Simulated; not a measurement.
Theory: DFT PBE, scalar-relativistic, plane waves, PAW. All cells share a 420 eV cutoff and Γ-centred k meshes spaced at most about 0.3 Å⁻¹ (about 0.25 or finer for metals, 2π included). No spin polarisation in the final relaxations.

Temperature and zero-point effects are left out.

Two relaxed structures of CdPtF3:

1.

```cif
data_structure
_symmetry_space_group_name_H-M 'P4mm'
_symmetry_Int_Tables_number 99
_cell_length_a 4.5921
_cell_length_b 4.5921
_cell_length_c 4.2394
_cell_angle_alpha 90.000
_cell_angle_beta 90.000
_cell_angle_gamma 90.000
_cell_volume 89.40
loop_
_atom_site_label
_atom_site_type_symbol
_atom_site_symmetry_multiplicity
_atom_site_Wyckoff_symbol
_atom_site_fract_x
_atom_site_fract_y
_atom_site_fract_z
_atom_site_occupancy
Cd1 Cd 1 a 0.00000 0.00000 0.90407 1
Pt1 Pt 1 b 0.50000 0.50000 0.77452 1
F1 F 2 c 0.50000 0.00000 0.80810 1
F2 F 1 a 0.00000 0.00000 0.39521 1
```

2.

```cif
data_structure
_symmetry_space_group_name_H-M 'Pm-3m'
_symmetry_Int_Tables_number 221
_cell_length_a 4.3403
_cell_length_b 4.3403
_cell_length_c 4.3403
_cell_angle_alpha 90.000
_cell_angle_beta 90.000
_cell_angle_gamma 90.000
_cell_volume 81.76
loop_
_atom_site_label
_atom_site_type_symbol
_atom_site_symmetry_multiplicity
_atom_site_Wyckoff_symbol
_atom_site_fract_x
_atom_site_fract_y
_atom_site_fract_z
_atom_site_occupancy
Cd1 Cd 1 a 0.00000 0.00000 0.00000 1
Pt1 Pt 1 b 0.50000 0.50000 0.50000 1
F1 F 3 c 0.50000 0.50000 0.00000 1
```

Question: Which is lower in energy, and by how much?

Answer: Cell 1 is lower, by 198 meV/atom. Cell 1 has space group P4mm (No. 99), 17.9 Å³/atom and no gap on its mesh; cell 2 has the cubic perovskite type, space group Pm-3m (No. 221), 16.4 Å³/atom and no gap. Counting F atoms around Cd and Pt (those within 1.25 times the shortest such distance or 1.15 times the sum of covalent radii; the shortest distance is added where it is long for a bond), cell 1 has Cd 6, Pt 4 from 2.3 Å and cell 2 has Cd 12 from 3.1 Å, Pt 6. The lower one is the more open, so pressure narrows the difference. In cell 1, Cd is surrounded by 2 F at 2.08–2.16 Å and 4 F at 2.33 Å; Pt has 4 F at 2.30 Å; around F on a site of symmetry 2mm lie 2 Pt at 2.30 Å and 2 Cd at 2.33 Å; 1 more site not described. In cell 2, Cd is surrounded by 12 F at 3.07 Å (long contacts); around Pt lie 6 F at 2.17 Å; F has 2 Pt at 2.17 Å, 4 Cd at 3.07 Å and 8 F at 3.07 Å. Both come from invented guesses. A third cell relaxed alike, in Amm2, lies 62 meV/atom below the lower of the two.

Spin–orbit coupling, which can matter for Pt, is left out. In P4mm, Pm-3m an odd number of electrons in the primitive cell allows no gap without spin; a larger cell or a magnetic state could open one. A magnetic state wasn't ruled out in cells without spin, among them P4mm. Cells relaxed within their symmetry can be saddle points.

Time and hardware: 3 of the runs behind this (PBE cell relaxation; inputs of 5 atoms) took 18 s to 5 min of wall time each, on one thread of Intel Xeon 6975P-C (Granite Rapids). Launch command: `dft run input.yaml --threads 1 --pin off --max-ram 2560MiB --backend cpu --events-out ev --progress --plain --runs-dir out`. The hosts were shared, and the program was a development build.
